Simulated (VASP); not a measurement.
# Settings for NaI: band structure

NaI, Fm-3m (no. 225), 2 atoms in the cell. PBE; PAW potentials I, Na_pv (PBE set). VASP 6.6.1.

Wanted: band energies at the path's corners within 0.006 eV; smallest gap over path and mesh within 0.003 eV.

What the run is for: bands; Route: KPOINTS_OPT.

Band energies at the path's corners: the two highest filled and two next bands alone, counted from the valence top.

POSCAR:
```
NaI
1.0
    0.0000000000      3.2364000000      3.2364000000
    3.2364000000      0.0000000000      3.2364000000
    3.2364000000      3.2364000000      0.0000000000
I Na
1 1
Direct
    0.5000000000      0.5000000000      0.5000000000
    0.0000000000      0.0000000000      0.0000000000
```

The series start from Plane-wave cutoff (eV): 300; k-point mesh: 5 × 5 × 5; Electronic threshold (eV): 1e-6; Precision mode (PREC): Accurate; Bands in all (NBANDS): 19; Aspherical gradient terms in the spheres (LASPH): yes. Each series keeps the choices made before it, and each single choice may use up half of a tolerance.

## Plane-wave cutoff (eV)

| Plane-wave cutoff (eV) | Band energies at the path's corners, largest deviation (eV) | Smallest gap over path and mesh (eV) | Time (s) |
|---|---|---|---|
| 210 | 0.0155 | 3.6275 | 19 |
| 260 | 0.0044 | 3.6366 | 17 |
| 300 | 0.0020 | 3.6383 | 43 |
| 340 | 0.0018 | 3.6386 | 35 |
| 420 | 0.0011 | 3.6394 | 54 |
| 520 (reference) | 0.0000 | 3.6403 | 99 |

Chosen: 420, the loosest value from which every tighter one stays within half of the tolerance.

## k-point mesh

| k-point mesh | Band energies at the path's corners, largest deviation (eV) | Smallest gap over path and mesh (eV) | Time (s) |
|---|---|---|---|
| 2 × 2 × 2 | 0.1307 | 3.5712 | 55 |
| 3 × 3 × 3 | 0.0212 | 3.6284 | 58 |
| 4 × 4 × 4 | 0.0038 | 3.6378 | 54 |
| 5 × 5 × 5 | 0.0007 | 3.6394 | 54 |
| 6 × 6 × 6 | 0.0001 | 3.6398 | 60 |
| 8 × 8 × 8 (reference) | 0.0000 | 3.6398 | 64 |

Chosen: 5 × 5 × 5.

## Electronic threshold (eV)

| Electronic threshold (eV) | Band energies at the path's corners, largest deviation (eV) | Smallest gap over path and mesh (eV) |
|---|---|---|
| 0.001 | 0.0022 | 3.6361 |
| 0.0001 | 0.0020 | 3.6362 |
| 1e-5 | 0.0001 | 3.6390 |
| 1e-6 | 0.0001 | 3.6394 |
| 1e-7 (reference) | 0.0000 | 3.6394 |

Chosen: 1e-5.

## Precision mode (PREC)

| Precision mode (PREC) | Band energies at the path's corners, largest deviation (eV) | Smallest gap over path and mesh (eV) | Time (s) |
|---|---|---|---|
| SingleN | 0.0031 | 3.6367 | 9.9 |
| Normal | 0.0002 | 3.6390 | 11 |
| Accurate (reference) | 0.0000 | 3.6390 | 21 |

Chosen: Normal.

## Bands in all (NBANDS)

| Bands in all (NBANDS) | Band energies at the path's corners, largest deviation (eV) | Smallest gap over path and mesh (eV) | Time (s) |
|---|---|---|---|
| 9 | 0.0001 | 3.6391 | 6.0 |
| 10 | 0.0002 | 3.6392 | 5.4 |
| 11 | 0.0002 | 3.6392 | 6.1 |
| 13 | 0.0001 | 3.6391 | 7.0 |
| 19 | 0.0001 | 3.6390 | 11 |
| 29 (reference) | 0.0000 | 3.6391 | 14 |

Chosen: 9.

## Aspherical gradient terms in the spheres (LASPH)

| Aspherical gradient terms in the spheres (LASPH) | Band energies at the path's corners, largest deviation (eV) | Smallest gap over path and mesh (eV) | Time (s) |
|---|---|---|---|
| yes | 0.0000 | 3.6391 | 6.0 |
| no | 0.0000 | 3.6391 | 5.5 |

Chosen: yes; no other choice that stays within half of the tolerance saves 30 % of the time.

## All choices together

| Input | Band energies at the path's corners, largest deviation (eV) | Smallest gap over path and mesh (eV) | Time (s) |
|---|---|---|---|
| the program's defaults (naive) | 0.0073 | 3.6335 | 11 |
| chosen settings | 0.0019 | 3.6391 | 6.0 |
| reference settings throughout | 0.0000 | 3.6406 | 334 |

The tolerance is met.

## The input

INCAR:
```
SYSTEM = NaI
GGA      = PE             ! functional
ISMEAR   = 0              ! smearing method
SIGMA    = 0.03           ! smearing width, eV
LWAVE    = .False.        ! write WAVECAR
LCHARG   = .False.        ! write CHGCAR
NBANDS   = 9              ! bands
PREC     = Normal         ! precision mode
LASPH    = .True.         ! aspherical terms in the spheres
LREAL    = .False.        ! projectors in reciprocal space
ALGO     = Normal         ! electronic algorithm
EDIFF    = 1E-5           ! SCF threshold, eV
NELM     = 120            ! most SCF steps
GGA_COMPAT= .False.      
ENCUT    = 420            ! plane-wave cutoff, eV
EFERMI   = MIDGAP        
```

KPOINTS:
```
Automatic mesh
0
Gamma
  5 5 5
  0 0 0
```

KPOINTS_OPT:
```
path GXWKGLUWLK,UX
5
line-mode
reciprocal
 0.0000000000  0.0000000000  0.0000000000  G
 0.5000000000  0.0000000000  0.5000000000  X

 0.5000000000  0.0000000000  0.5000000000  X
 0.5000000000  0.2500000000  0.7500000000  W

 0.5000000000  0.2500000000  0.7500000000  W
 0.3750000000  0.3750000000  0.7500000000  K

 0.3750000000  0.3750000000  0.7500000000  K
 0.0000000000  0.0000000000  0.0000000000  G

 0.0000000000  0.0000000000  0.0000000000  G
 0.5000000000  0.5000000000  0.5000000000  L

 0.5000000000  0.5000000000  0.5000000000  L
 0.6250000000  0.2500000000  0.6250000000  U

 0.6250000000  0.2500000000  0.6250000000  U
 0.5000000000  0.2500000000  0.7500000000  W

 0.5000000000  0.2500000000  0.7500000000  W
 0.5000000000  0.5000000000  0.5000000000  L

 0.5000000000  0.5000000000  0.5000000000  L
 0.3750000000  0.3750000000  0.7500000000  K

 0.6250000000  0.2500000000  0.6250000000  U
 0.5000000000  0.0000000000  0.5000000000  X
```

Commands:
```
cat potpaw_PBE.64/I/POTCAR potpaw_PBE.64/Na_pv/POTCAR > POTCAR
mpirun -np 1 vasp_std > vasp.out
```

Limits: PBE gaps are mostly well below measured ones; spin-orbit coupling is off, though it shifts bands of the heavy elements by a tenth of an eV or more; 5 points a segment give these numbers, but are too few to draw the bands.

The chosen input took VASP 6.6.1 6.0 s on 1 core (Intel Xeon Platinum 8488C (Sapphire Rapids)), a shared host.

## An input that fails: damping step far too long

It ends without the result that was asked for.

Changes against the starting input:
```
- ALGO = Normal
- NELM = 120
+ ALGO = Damped
+ NELM = 68
+ TIME = 4.0
```
